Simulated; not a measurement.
**Calculated field gradients at the nuclei for K2CO3 at a changed volume**

The cell is a computed structure from the Materials Project (it need not be an observed phase), relaxed with PBE at fixed cell and then changed (volume scaled by 0.95).

```cif
data_K2CO3
_symmetry_space_group_name_H-M 'P6_3/mmc'
_symmetry_Int_Tables_number 194
_cell_length_a 5.6448
_cell_length_b 5.6448
_cell_length_c 6.7003
_cell_angle_alpha 90.000
_cell_angle_beta 90.000
_cell_angle_gamma 120.000
loop_
_atom_site_label
_atom_site_type_symbol
_atom_site_symmetry_multiplicity
_atom_site_Wyckoff_symbol
_atom_site_fract_x
_atom_site_fract_y
_atom_site_fract_z
K1 K 2 c 0.6667 0.3333 0.7500
K3 K 2 a 0.0000 0.0000 0.5000
C C 2 d 0.3333 0.6667 0.7500
O O 6 h 0.5943 0.7972 0.7500
```

One atom of each set is listed.

All values are calculated (DFT, PBE, plane waves and PAW, scalar-relativistic, 420 eV cutoff, Γ-centred 5×5×3 k-points, Fermi–Dirac smearing 0.02 eV), not measured.

Conventions: |V_zz| ≥ |V_yy| ≥ |V_xx|, η = (V_xx − V_yy)/V_zz, C_Q = eQV_zz/h. ν_Q = 3|C_Q|/[2I(2I − 1)].

³⁹K: I = 3/2, Q = 60.30 mb; ¹⁷O: I = 5/2, Q = -25.58 mb. Nuclear quadrupole moments: year-2017 set (Pyykkö).

| site | atoms | first shell | C_Q (MHz) | η | ν_Q (MHz) |
| --- | --- | --- | --- | --- | --- |
| K1 | 2 | 6 O at 2.84 Å | 6.93 | 0.00 | 3.46 |
| K3 | 2 | 6 O at 2.60 Å | -0.943 | 0.00 | 0.472 |
| O | 6 | 1 C at 1.28 Å; also 4 K at 2.60–2.84 Å | 7.03 | 0.92 | 1.05 |

An axis of threefold or higher order runs through K1 and K3, so V_zz lies along it and η is zero.

C has no stable isotope with a ground-state quadrupole moment in the table, so these sites are left out.

At this changed cell the PBE pressure is 7 GPa. The atoms aren't relaxed in the changed cell (largest force 1.3 eV/Å).

Time and hardware: the run behind this (12 atoms in its input) needed 8.3 s on one thread of Arm Neoverse V1. Command: `dft run input.yaml --threads 1 --pin off --max-ram 3072MiB --backend cpu --events-out ev --progress --plain --runs-dir out`. The host was shared with other jobs. The program was a development build.
